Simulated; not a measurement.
**Polymorphs and borrowed structures of Na3BrO**

Na3BrO was placed in 5 structures, borrowed from other compounds or built from prototypes, and relaxed with PBEsol and then r2SCAN+rVV10, symmetry kept. Energies are static, from a final single point; gaps are the least over its mesh and special points. Computed values alone, no measurements; non-magnetic cells, some hypothetical.

```tsv
start	ends in	volume (Å³/atom)	energy, r2SCAN+rVV10 (meV/atom)	gap, r2SCAN+rVV10 (eV)	shaken (PBEsol)
antiperovskite	Pm-3m	18.36	0	2.61	returns (20 atoms)
Cs3BrO type (No. 194)	P6_3/mmc	22.01	180	0.41	not tested
Ba3NaN type (No. 194)	P6_3/mmc	22.01	180	0.41	not tested
Ca3SiO type (No. 74)	Pm-3m	18.36	0	2.61	not tested
Ti3ZnN type (No. 63)	Cmcm	19.15	73	2.07	not tested
```
Energies count from the lowest cell; the last column tells what a randomly displaced small cell does when relaxed without symmetry, which tests only the distortions that fit it.

Of the symmetric cells the lowest is the one started from antiperovskite, which ends in Pm-3m (No. 221), 73 meV an atom below the next (Ti3ZnN type (No. 63)). Other structures, not tried here, could lie lower.

The start from Ca3SiO type (No. 74) relaxes into the same structure as antiperovskite. The start from Cs3BrO type (No. 194) relaxes into the same structure as Ba3NaN type (No. 194).

The cells in order of energy (the first three):
- antiperovskite: Pm-3m, 18.36 Å³ an atom. Br has 12 Na at 3.19 Å; O has 6 Na at 2.26 Å; Na has 2 O at 2.26 Å and 4 Br at 3.19 Å.
- Ti3ZnN type (No. 63): Cmcm, 19.15 Å³ an atom. Na has 2 O at 2.32 Å and 3 Br at 2.99–3.07 Å; Na has 2 O at 2.25 Å and 2 Br at 2.96 Å; Br has 8 Na at 2.96–3.07 Å; O has 6 Na at 2.25–2.32 Å.
- Ba3NaN type (No. 194): P6_3/mmc, 22.01 Å³ an atom. Br has 6 Na at 3.23 Å; Na has 2 O at 2.21 Å and 2 Br at 3.23 Å; O has 6 Na at 2.21 Å.

The lowest symmetric cell:
```xyz
5
Lattice="4.5113 0.0000 0.0000 0.0000 4.5113 0.0000 0.0000 0.0000 4.5113" Properties=species:S:1:pos:R:3 pbc="T T T"
Br    0.0000    0.0000    0.0000
O     2.2557    2.2557    2.2557
Na    2.2557    2.2557    0.0000
Na    2.2557    0.0000    2.2557
Na    0.0000    2.2557    2.2557
```

The runs are scalar-relativistic, without spin-orbit coupling.

Wall times: r2SCAN+rVV10 single point (5 runs, 5 to 10 atoms), 5 to 74 s each on 2 to 4 threads; PBEsol relaxation (6 runs, 5 to 20 atoms), 5 s to 1.9 min each on 2 to 4 threads, plus one NVIDIA H100 GPU for one of the runs; r2SCAN+rVV10 relaxation (5 runs, 5 to 10 atoms), 15 s to 3.6 min each on 2 to 4 threads. They ran on 2 to 4 threads of various AMD EPYC, Arm Neoverse and Intel Xeon processors, plus one NVIDIA H100 GPU for one of the runs. Launch command of the longest: `dft run input.yaml --threads 4 --pin off --max-ram 4608MiB --backend cpu --events-out ev --progress --plain --runs-dir out`. Each time covers all that its run computed. The hosts were shared, so the times are rough. The program was a development build.
